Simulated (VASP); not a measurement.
InGaN₂ in VASP 6.6.1, single-point calculation

INCAR

```
PREC = Accurate
ENCUT = 520
EDIFF = 1E-8
IBRION = -1
LASPH = .TRUE.
NBANDS = 26
GGA = PE
LREAL = .FALSE.
ISMEAR = -1
NSW = 0
LWAVE = .FALSE.
NELM = 120
SIGMA = 0.02
ISIF = 2
LCHARG = .FALSE.
```

KPOINTS

```
KPOINTS created by Atomic Simulation Environment
0
Gamma
8 8 8
0 0 0
```

POSCAR

```
Ga In N
 1.0000000000000000
     1.6771431273438184    0.9682990360414843    5.5235296960163058
    -1.6771431273438184    0.9682990360414843    5.5235296960163058
     0.0000000000000000   -1.9365980720829685    5.5235296960163058
 Ga  In  N
   1   1   2
Cartesian
  1.6771431273438184  0.9682990360414842  5.5064227419356051
 -0.0000000000000000  0.0000000000000000  8.2765421041966842
 -0.0000000000000000 -0.0000000000000000  6.1048101186065225
  0.0000000000000001 -0.0000000000000001 14.6342856353631028
```

The recommended PBE PAW datasets give the neutral cell 36 valence electrons.

Command

```
mpirun -np 1 vasp_std
```

Question: How does this run end, and what does it give?

Answer: It converged. Results: gap between bands v and c on the k mesh 0.21 eV; least direct gap on the k mesh 0.21 eV; pressure 5.0 GPa; largest force 0.09 eV/Å. Band v is the last that the valence electrons fill when counted band by band, and c is the next.

OSZICAR

```
N       E                     dE             d eps       ncg     rms          rms(c)
DAV:   1     0.306418935184E+03    0.30642E+03   -0.17951E+04  3692   0.223E+03
DAV:   2     0.134769084316E+02   -0.29294E+03   -0.27809E+03  3652   0.462E+02
DAV:   3    -0.251591861579E+02   -0.38636E+02   -0.37945E+02  3868   0.154E+02
DAV:   4    -0.268097821002E+02   -0.16506E+01   -0.16396E+01  4300   0.334E+01
DAV:   5    -0.268537560559E+02   -0.43974E-01   -0.43928E-01  4202   0.532E+00    0.134E+01
DAV:   6    -0.224625528804E+02    0.43912E+01   -0.12216E+01  5800   0.511E+01    0.734E+00
DAV:   7    -0.225443937701E+02   -0.81841E-01   -0.15394E+00  3562   0.999E+00    0.296E+00
DAV:   8    -0.225207046724E+02    0.23689E-01   -0.10529E-01  5236   0.372E+00    0.131E+00
DAV:   9    -0.225138282430E+02    0.68764E-02   -0.19437E-02  5270   0.221E+00    0.288E-01
DAV:  10    -0.225139595404E+02   -0.13130E-03   -0.26138E-03  4564   0.511E-01    0.153E-01
DAV:  11    -0.225143316774E+02   -0.37214E-03   -0.12439E-03  5082   0.341E-01    0.806E-02
DAV:  12    -0.225142853335E+02    0.46344E-04   -0.21227E-04  5508   0.197E-01    0.207E-02
DAV:  13    -0.225142907849E+02   -0.54514E-05   -0.41631E-05  3640   0.490E-02    0.916E-03
DAV:  14    -0.225142906296E+02    0.15531E-06   -0.29845E-06  4506   0.152E-02    0.240E-03
DAV:  15    -0.225142908280E+02   -0.19841E-06   -0.47624E-07  4664   0.852E-03    0.123E-03
DAV:  16    -0.225142907524E+02    0.75622E-07   -0.78513E-08  4084   0.268E-03    0.420E-04
DAV:  17    -0.225142907544E+02   -0.20045E-08   -0.65660E-09  2510   0.100E-03
   1 F= -.22514291E+02 E0= -.22514287E+02  d E =-.810059E-05
```

Standard output (part)

```
POSCAR found type information on POSCAR GaInN
 POSCAR found :  3 types and       4 ions
 LDA part: xc-table for (Slater+PW92), standard interpolation
 POSCAR, INCAR and KPOINTS ok, starting setup
 WAVECAR not read
 entering main loop
```

On sound settings PBE gives a gap of 0.21 eV on its mesh and a pressure of 5.0 GPa for the intended cell.

Timing: the VASP run behind this (4 atoms in its input) took 4.1 min of wall time on one MPI rank of Intel Xeon Platinum 8488C. The host was shared with other jobs, which can slow a run.
